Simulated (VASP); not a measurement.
Ga2SbAs: single point with r2SCAN

The system is Ga2SbAs.

```
As Sb Ga
1.0
     2.09030    1.20684    6.82145
    -2.09030    1.20684    6.82145
     0.00000   -2.41367    6.82145
As Sb Ga
1 1 2
Direct
  0.00014 0.00014 0.00014
  0.50008 0.50008 0.50008
  0.62976 0.62976 0.62976
  0.12002 0.12002 0.12002
```

The cell was built by a generator and needn't be a form met in nature.

* Program: VASP 6.6.1
* Task: single point
* Functional: r2SCAN
* Potentials or basis: VASP PAW PBE potentials, release 64 (As, Sb, Ga_d)
* Cutoff: 520 eV
* k mesh: 8 × 8 × 8
* Occupations: fermi-dirac, width 0.02 eV
* Spin: no spin polarisation
* Dipole correction: no
* Further INCAR settings: ALGO = Normal; EDIFF = 1e-06; NBANDS = 26

- Pressure: 0.0 GPa
- Largest force: 0.006 eV/Å
- Band gap on the k mesh: none (metal or under the smearing width)

Forces in eV/Å, atoms in the order of the input:
```
As   0.000  0.000  0.000
Sb   0.000  0.000 -0.006
Ga   0.000  0.000  0.001
Ga   0.000  0.000  0.005
```

Stress tensor (GPa, compression positive):
```
0.00 0.00 0.00
0.00 0.00 0.00
0.00 0.00 0.12
```

Levels at points of the mesh, in eV from the Fermi level:
```
           k point  band 16  band 17  band 18  band 19  band 20  band 21
(0.00, 0.00, 0.00)    -0.41    -0.23    -0.01    -0.01     1.43     3.21
(0.50, 0.00, 0.00)    -3.38    -2.68    -1.94     1.57     2.22     4.21
(0.50, 0.50, 0.00)    -2.97    -1.42    -1.32     0.60     1.25     1.46
(0.50, 0.50, 0.50)    -1.48    -0.41    -0.41     0.41     1.90     4.01
```

Wall time 13 min on 1 thread of Intel(R) Xeon(R) 6975P-C (Granite Rapids) (shared host), peak memory 0.51 GiB.

Caveat: the PAW data sets were made with another functional, which shifts forces and pressure a little. The run has no spin-orbit coupling, so splittings on Sb are missing.
